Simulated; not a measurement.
Slab of rocksalt YbN (110), 3 layers

The slab is cut from the rocksalt crystal, which needn't be the stable phase, as relaxed on PAW files (13.58 Å³/atom), with 16 Å of vacuum and a dipole correction:

```xyz
6
Lattice="3.3740 0.0000 0.0000 0.0000 4.7715 0.0000 0.0000 0.0000 19.3740" Properties=species:S:1:pos:R:3 pbc="T T T"
Yb    0.0000    1.1929    8.0000
N     0.0000    3.5786    8.0000
Yb    1.6870    3.5786    9.6870
N     1.6870    1.1929    9.6870
Yb    0.0000    1.1929   11.3740
N     0.0000    3.5786   11.3740
```

All numbers are r²SCAN results (scalar-relativistic) from the program, with a Γ-centred 11×8×1 k mesh, Fermi–Dirac smearing of 0.1 eV, no spin polarisation. Methods: LAPW: all electrons, basis error target 1 meV/atom; PAW: frozen-core files, cutoff 500 eV.

The bulk energy comes from a cell in the slab's orientation on a 11×8×11 mesh. The surface energy is (E(slab) − N·E(bulk))/2A at zero smearing, the mean of both faces; thin slabs carry quantum-size effects.

The open f shell is treated without a Hubbard term, so these are results of the method, and the state needn't be the lowest. Spin–orbit coupling is left out, which matters for the heavy atoms. The PAW files were made under PBE.

Task: As cut, the LAPW slab lies 4.815 eV above 6 atoms of bulk. What surface energy is that?

Result: Over two faces of 16.10 Å² it is 149.5 meV/Å², and times 16.02 J/m² per eV/Å² that gives γ = 2.396 J/m².

```tsv
method	γ as cut (J/m²)	γ relaxed (J/m²)	Φ as cut (eV)	Φ relaxed (eV)
LAPW	2.396	?	3.19	?
```

Task: Give the missing entry: row "LAPW", column "Φ relaxed (eV)".

Result: 2.75.

Task: What belongs in the row "LAPW", column "γ relaxed (J/m²)"?

Result: 2.216.

Task: How do the spacings between the planes relax?

Result: From the bottom face up: d12 -8.7 % of 1.687 Å, d23 -8.7 % of 1.687 Å. The outer plane rumples by 0.103 Å.

Task: What changes if relativity is switched off, at the same positions?

Result: LAPW then gives: no gap, work function 2.92 eV.

Run times: 7 timed runs behind this (inputs of 4 to 6 atoms) took 6.6 s to 5.4 min of wall time each (median 2.3 min), on 3 threads of Intel Xeon 6975P-C (Granite Rapids). Launch command: `dft run input.yaml --threads 3 --pin off --max-ram 9216MiB --backend cpu --events-out ev --progress --plain --runs-dir out`. The hosts were shared, and the program was a development build.
